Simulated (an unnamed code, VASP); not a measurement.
# Cross-check of ZnSnO2 (alpha-NaFeO2 type (invented)) between VASP and the unnamed code, part 2 of 2

One calculation is typed for both programs; each brings its own data sets. How far apart do they land? The cell is generated by rule, not measured, and may not be a known phase. Of the first pair: The cell is taken from a series of runs on this material, whose earlier steps may have relaxed, scaled, displaced or heated it; both programs get it as it stands.

VASP 6.6.1 and the unnamed code.

So far: The starting structure; VASP: relaxation of cell and atoms, PBE, pair 1; the unnamed code: relaxation of cell and atoms, PBE, pair 1.

### Step 4. Side by side

Known differences besides the potentials themselves: the cutoff is 420 eV in the unnamed code and 600 eV in VASP; the unnamed code adds a Pulay correction to the stress that steers its cell, VASP none. Total energies have different zeros and are not compared.

Both answers:

```csv
quantity,unnamed code,VASP,difference
volume (Å³),52.89,52.96,-0.15 %
"edge a after relaxation, in the typed setting (Å)",5.957,5.959,-0.03 %
```

### Step 5. The unnamed code: relaxation of cell and atoms, PBE, pair 2

The relaxed volume is the usual yardstick between codes: in a stiff, nearly cubic crystal its relative difference is about their pressure difference at one cell divided by the bulk modulus. Its start cell is another than that of the pair before, and may be another structure of the material.

The two relaxations start from unlike cells of this crystal, so only their ends are compared.

The input, input.yaml:

```yaml
crystal:
  lattice:
    - [1.587455, 0.916517, 5.184605]
    - [-1.587455, 0.916517, 5.184605]
    - [0.0, -1.833035, 5.184605]
  atoms:
    - { symbol: Zn, position: [1.0, 0.0, 0.0] }
    - { symbol: Sn, position: [0.5, 0.5, 0.5] }
    - { symbol: O, position: [0.25, 0.25, 0.25] }
    - { symbol: O, position: [0.75, 0.75, 0.75] }
kpoints:
  mp_grid: { grid: [9, 9, 9] }
hamiltonian:
  xc: pbe
scf:
  occupations: { method: gaussian, width: 0.1 }
output:
  forces: true
  stress: true
  eigenvalues: true
relax:
  adjacent_minimum: "off"
  f_tol: 0.05
  max_steps: 80
  cell: { stress_tol: 0.5 }
```

Launch:

```console
dft run input.yaml --threads 2 --pin off --max-ram 5120MiB --backend cpu --events-out ev --progress --plain --runs-dir out
```

Numbers of over 12 decimals in the logs are rounded to 6 here.

Output:

```text
[...]
Crystal: 4 atoms, lattice volume = 45.259 Å³
Basis set: ecut = 420 eV, 893 PW (Γ), FFT grids on a1−a3, a2−a3, a3, exchange–correlation on 48×48×80 points (8 copies of the dense FFT grid, shifted against one another)
Bands: 23, of which v1, the nominal top of the filled ones, is band 19 counted from 1 (18 counted from 0)
Symmetry: 12 space group operations
[...]
--- Relaxed structure (7 steps of the walk, 7 accepted, 2 SCFs on fresh bases) ---
[...]
cell:  # Å, volume = 52.8596 Å³
    - [1.644893, 0.949679, 5.639724]
    - [-1.644893, 0.949679, 5.639724]
    - [0, -1.899359, 5.639724]
  atoms:
    - { symbol: Zn, position: [1.000000, 0.0, -5.551115123125783e-17] }
    - { symbol: Sn, position: [0.5, 0.5, 0.5] }
    - { symbol: O, position: [0.265936, 0.265936, 0.265936] }
    - { symbol: O, position: [0.734064, 0.734064, 0.734064] }
[key lines of the parts left out:]
SCF converged after 6 iterations
Free energy (F): -10476.896723 eV
Fermi energy:    10.665458 eV
P = ⅓ Tr σ = 0.0704 GPa (0.704 kbar)
```

Run time: 21 s. Hardware: 2 threads of Intel Xeon Platinum 8488C (Sapphire Rapids), shared host; peak memory 0.46 GiB.

### Step 6. VASP: relaxation of cell and atoms, PBE, pair 2

Its own start cell and the same functional, mesh and smearing now go to VASP, with its own data sets.

The input, INCAR:

```
SYSTEM = ZnSnO2
PREC = Accurate
ENCUT = 600
EDIFF = 1E-07
NELM = 120
ISMEAR = 0
SIGMA = 0.1
LREAL = .FALSE.
ALGO = Normal
GGA = PE
NBANDS = 25
LORBIT = 11
LWAVE = .FALSE.
LCHARG = .FALSE.
ISIF = 3
IBRION = 2
NSW = 80
EDIFFG = -0.005
LASPH = .TRUE.
GGA_COMPAT = .FALSE.
NELMIN = 4
EFERMI = MIDGAP
KPAR = 2
```

The input, POSCAR:

```
ZnSnO2
1.0
    1.6458612769      0.9502378180      5.6484820417
   -1.6458612769      0.9502378180      5.6484820417
    0.0000000000     -1.9004767556      5.6484820569
Zn Sn O
1 1 2
Direct
    0.0000000000      0.0000000000      0.0000000000
    0.5000000000      0.5000000000      0.5000000000
    0.2657792120      0.2657792120      0.2657792122
    0.7342207880      0.7342207880      0.7342207878
```

The input, KPOINTS:

```
Automatic mesh
0
Gamma
9 9 9
0 0 0
```

Potentials, in the order of the species: Zn, Sn_d and O (PBE family, release 64).

Launch:

```console
mpirun -np 2 vasp_std
```

Output:

```text
[... set-up lines as in an earlier step ...]
 entering main loop
       N       E                     dE             d eps       ncg     rms          rms(c)
DAV:   1     0.370748129749E+03    0.37075E+03   -0.21730E+04  4355   0.261E+03
DAV:   2     0.270089417527E+02   -0.34374E+03   -0.33140E+03  4514   0.539E+02
DAV:   3    -0.205115679241E+02   -0.47521E+02   -0.46594E+02  4956   0.178E+02
DAV:   4    -0.221397733477E+02   -0.16282E+01   -0.16224E+01  4794   0.349E+01
[...]
DAV:  14    -0.186783858196E+02   -0.39697E-07   -0.19753E-06  6268   0.203E-02    0.413E-03
DAV:  15    -0.186783854496E+02    0.36996E-06   -0.11848E-06  5848   0.163E-02    0.163E-03
DAV:  16    -0.186783854172E+02    0.32354E-07   -0.14326E-07  2322   0.355E-03
   1 F= -.18678385E+02 E0= -.18678098E+02  d E =-.186784E+02
[...]
N       E                     dE             d eps       ncg     rms          rms(c)
DAV:   1    -0.186791474515E+02   -0.76200E-03   -0.14038E-02  5143   0.198E+00    0.191E-01
[...]
DAV:   6    -0.186783973719E+02   -0.27994E-06   -0.71556E-07  6268   0.139E-02    0.890E-04
DAV:   7    -0.186783974126E+02   -0.40758E-07   -0.21103E-07  3295   0.420E-03
   2 F= -.18678397E+02 E0= -.18678099E+02  d E =-.119954E-04
 trial-energy change:   -0.000012  1 .order   -0.000014   -0.000055    0.000026
 step:   0.6362(harm=  0.6765)  dis= 0.00006  next Energy=   -18.678402 (dE=-0.169E-04)
[...]
N       E                     dE             d eps       ncg     rms          rms(c)
DAV:   1    -0.186785025459E+02   -0.10517E-03   -0.18708E-03  5131   0.725E-01    0.694E-02
DAV:   2    -0.186784186696E+02    0.83876E-04   -0.32276E-04  5082   0.298E-01    0.239E-02
DAV:   3    -0.186784070854E+02    0.11584E-04   -0.23668E-05  5802   0.895E-02    0.133E-02
DAV:   4    -0.186784032946E+02    0.37908E-05   -0.70932E-06  6237   0.309E-02    0.360E-03
DAV:   5    -0.186784025734E+02    0.72123E-06   -0.36987E-07  4192   0.619E-03    0.113E-03
DAV:   6    -0.186784023272E+02    0.24622E-06   -0.79037E-08  2256   0.466E-03    0.242E-04
DAV:   7    -0.186784023181E+02    0.90658E-08   -0.62905E-08  2202   0.294E-03
   3 F= -.18678402E+02 E0= -.18678108E+02  d E =-.169009E-04
[...]
reached required accuracy - stopping structural energy minimisation
```

Hardware: 2 MPI ranks of Intel Xeon Platinum 8375C at 2.90GHz (Ice Lake), shared host.

From OUTCAR (step 6):

```text
  Total        0.0035995      0.0035995      0.0045704      0.0000000     -0.0000000      0.0000000
  in kB        0.1089017      0.1089016      0.1382747      0.0000000     -0.0000000      0.0000000
  external PRESSURE =       0.1186927 kB  Pullay stress =       0.0000000 kB

 POSITION                                       TOTAL-FORCE (eV/Angst)
 -----------------------------------------------------------------------------------
      0.00000      0.00000      0.00000        -0.000000     -0.000000     -0.000000
      0.00000     -0.00000      8.46985         0.000000     -0.000000      0.000000
      0.00000     -0.00000      4.50216         0.000000     -0.000000      0.000116
      0.00000     -0.00000     12.43755        -0.000000      0.000000     -0.000116
 -----------------------------------------------------------------------------------
    total drift:                                0.000000      0.000000     -0.000000

  FREE ENERGIE OF THE ION-ELECTRON SYSTEM (eV)
  ---------------------------------------------------
  free  energy   TOTEN  =       -18.6784023181 eV

  energy  without entropy=      -18.6778140223  energy(sigma->0) =      -18.67810817

[... 1 part as in an earlier step ...]

[... 3 further parts left out ...]
[key lines of the parts left out:]
E-fermi :   6.0529
```

### Step 7. Side by side

The two programs side by side:

```csv
quantity,unnamed code,VASP,difference
volume (Å³),52.86,52.96,-0.18 %
"edge a after relaxation, in the typed setting (Å)",5.951,5.958,-0.11 %
```

### Step 8. VASP: relaxation of cell and atoms, PBE, pair 3

The relaxed volume is the usual yardstick between codes: in a stiff, nearly cubic crystal its relative difference is about their pressure difference at one cell divided by the bulk modulus. Its start cell is another than that of the pair before, and may be another structure of the material.

INCAR: that of step 6 with these lines changed.

```diff
@@ -6,3 +6,3 @@
 ISMEAR = 0
-SIGMA = 0.1
+SIGMA = 0.01
 LREAL = .FALSE.
@@ -21,3 +21,2 @@
 NELMIN = 4
-EFERMI = MIDGAP
 KPAR = 2
```

The input, POSCAR:

```
ZnSnO2
1.0
    1.6448930000      0.9496790000      5.6397240000
   -1.6448930000      0.9496790000      5.6397240000
    0.0000000000     -1.8993590000      5.6397240000
Zn Sn O
1 1 2
Direct
    0.0000000000      0.0000000000      0.0000000000
    0.5000000000      0.5000000000      0.5000000000
    0.2659362113      0.2659362113      0.2659362113
    0.7340637887      0.7340637887      0.7340637887
```

The input, KPOINTS:

```
Automatic mesh
0
Gamma
12 12 12
0 0 0
```

Launch:

```console
mpirun -np 2 vasp_std
```

Output:

```text
[... set-up lines as in an earlier step ...]
 entering main loop
       N       E                     dE             d eps       ncg     rms          rms(c)
DAV:   1     0.365680122769E+03    0.36568E+03   -0.21642E+04  9650   0.261E+03
DAV:   2     0.258615886321E+02   -0.33982E+03   -0.32773E+03 10051   0.533E+02
DAV:   3    -0.205405082484E+02   -0.46402E+02   -0.45396E+02 10886   0.176E+02
DAV:   4    -0.221382865118E+02   -0.15978E+01   -0.15916E+01 10867   0.345E+01
[...]
DAV:  14    -0.186778801508E+02    0.20043E-07   -0.13900E-06 12519   0.158E-02    0.389E-03
DAV:  15    -0.186778798261E+02    0.32474E-06   -0.88999E-07 12780   0.148E-02    0.139E-03
DAV:  16    -0.186778798076E+02    0.18493E-07   -0.10608E-07  5159   0.306E-03
   1 F= -.18677880E+02 E0= -.18677879E+02  d E =-.186779E+02
[... from here on, the cycles between the ionic steps are left out ...]
   2 F= -.18678000E+02 E0= -.18678000E+02  d E =-.120669E-03
   3 F= -.18678002E+02 E0= -.18678002E+02  d E =-.122039E-03
   4 F= -.18678002E+02 E0= -.18678002E+02  d E =-.122150E-03
   5 F= -.18678031E+02 E0= -.18678031E+02  d E =-.295424E-04
   6 F= -.18678038E+02 E0= -.18678037E+02  d E =-.356991E-04
[...]
reached required accuracy - stopping structural energy minimisation
```

Parts of OUTCAR (step 8):

```text
  Total       -0.0010930     -0.0010930      0.0036957      0.0000000     -0.0000000      0.0000000
  in kB       -0.0330617     -0.0330616      0.1117908      0.0000000     -0.0000000      0.0000000
  external PRESSURE =       0.0152225 kB  Pullay stress =       0.0000000 kB

 POSITION                                       TOTAL-FORCE (eV/Angst)
 -----------------------------------------------------------------------------------
     -0.00000     -0.00000      0.00000        -0.000000      0.000000     -0.000000
     -0.00000     -0.00000      8.46833         0.000000      0.000000     -0.000000
     -0.00000     -0.00000      4.50134         0.000000      0.000000     -0.001674
     -0.00000     -0.00000     12.43532        -0.000000     -0.000000      0.001674
 -----------------------------------------------------------------------------------
    total drift:                                0.000000     -0.000000      0.000000

  FREE ENERGIE OF THE ION-ELECTRON SYSTEM (eV)
  ---------------------------------------------------
  free  energy   TOTEN  =       -18.6780376565 eV

  energy  without entropy=      -18.6780373254  energy(sigma->0) =      -18.67803749

[... 1 part as in an earlier step ...]

[... 3 further parts left out ...]
[key lines of the parts left out:]
E-fermi :   6.0285
```

### Step 9. The unnamed code: relaxation of cell and atoms, PBE, pair 3

The same cell, functional, mesh and smearing now go to the unnamed code, which takes its cutoff from its data sets.

The cell is taken from a series of runs on this material, whose earlier steps may have relaxed, scaled, displaced or heated it; both programs get it as it stands.

The input, input.yaml:

```yaml
crystal:
  lattice:
    - [1.6448930885, 0.9496792861, 5.6397237605]
    - [-1.6448930885, 0.9496792861, 5.6397237605]
    - [0.0, -1.8993591162, 5.6397236689]
  atoms:
    - { symbol: Zn, position: [1.0, 0.0, 0.0] }
    - { symbol: Sn, position: [0.5, 0.5, 0.5] }
    - { symbol: O, position: [0.2659362038, 0.2659362038, 0.2659362038] }
    - { symbol: O, position: [0.7340637962, 0.7340637962, 0.7340637962] }
kpoints:
  mp_grid: { grid: [12, 12, 12] }
hamiltonian:
  xc: pbe
scf:
  occupations: { method: gaussian, width: 0.01 }
output:
  forces: true
  stress: true
  eigenvalues: true
relax:
  adjacent_minimum: "off"
  f_tol: 0.005
  max_steps: 80
  cell: { stress_tol: 0.05 }
```

Launch:

```console
dft run input.yaml --threads 2 --pin off --max-ram 5120MiB --backend cpu --events-out ev --progress --plain --runs-dir out
```

Output:

```text
[...]
Crystal: 4 atoms, lattice volume = 52.860 Å³
Basis set: ecut = 420 eV, 1051 PW (Γ), FFT grids on a1−a3, a2−a3, a3, exchange–correlation on 48×48×80 points (8 copies of the dense FFT grid, shifted against one another)
Bands: 23, of which v1, the nominal top of the filled ones, is band 19 counted from 1 (18 counted from 0)
Symmetry: 12 space group operations
[...]
--- Relaxed structure (3 steps of the walk, 3 accepted, 1 SCFs on fresh bases) ---
[...]
cell:  # Å, volume = 52.8858 Å³
    - [1.644324, 0.949351, 5.646418]
    - [-1.644324, 0.949351, 5.646418]
    - [0, -1.898703, 5.646418]
  atoms:
    - { symbol: Zn, position: [1.0, 0.0, 0.0] }
    - { symbol: Sn, position: [0.5, 0.5, 0.5] }
    - { symbol: O, position: [0.265904, 0.265904, 0.265904] }
    - { symbol: O, position: [0.734096, 0.734096, 0.734096] }
[key lines of the parts left out:]
SCF converged after 8 iterations
Free energy (F): -10476.896619 eV
Fermi energy:    10.628080 eV
P = ⅓ Tr σ = 0.0084 GPa (0.084 kbar)
```

The job ended after 19 s (2 threads of Intel Xeon Platinum 8488C (Sapphire Rapids), shared host; peak memory 0.56 GiB).

### Step 10. Side by side

Compared:

```csv
quantity,unnamed code,VASP,difference
volume (Å³),52.89,52.97,-0.15 %
"edge a after relaxation, in the typed setting (Å)",5.957,5.957,+0.01 %
```

### Step 11. What came out

```yaml
difference_in_volume_relaxation_of_cell_and_atoms_pbe_pair_1: -0.15 %
difference_in_volume_relaxation_of_cell_and_atoms_pbe_pair_2: -0.18 %
difference_in_volume_relaxation_of_cell_and_atoms_pbe_pair_3: -0.15 %
```

In words: The difference in volume is -0.18 % (relaxation of cell and atoms, PBE, pair 2), within the 1.2 % picked in this series as the mark of a large difference, as far as the stopping tolerances let one tell. How closely two codes agree says nothing of how well the functional describes the real material.

[Lines on the potential files, build, host, timing and source positions are cut from VASP's logs without a mark.]

[Logs are printed without paths, hosts, clocks, repeated set-up lines and the standing remarks that a program may print on its own settings, such as how far it seeks lower states.]

[Hosts, paths, dates, database ids (printed as entryN), source tags and the programs' standing remarks are cut or masked in the printed files.]

[VASP runs that did not converge can be left out without a line of their own.]
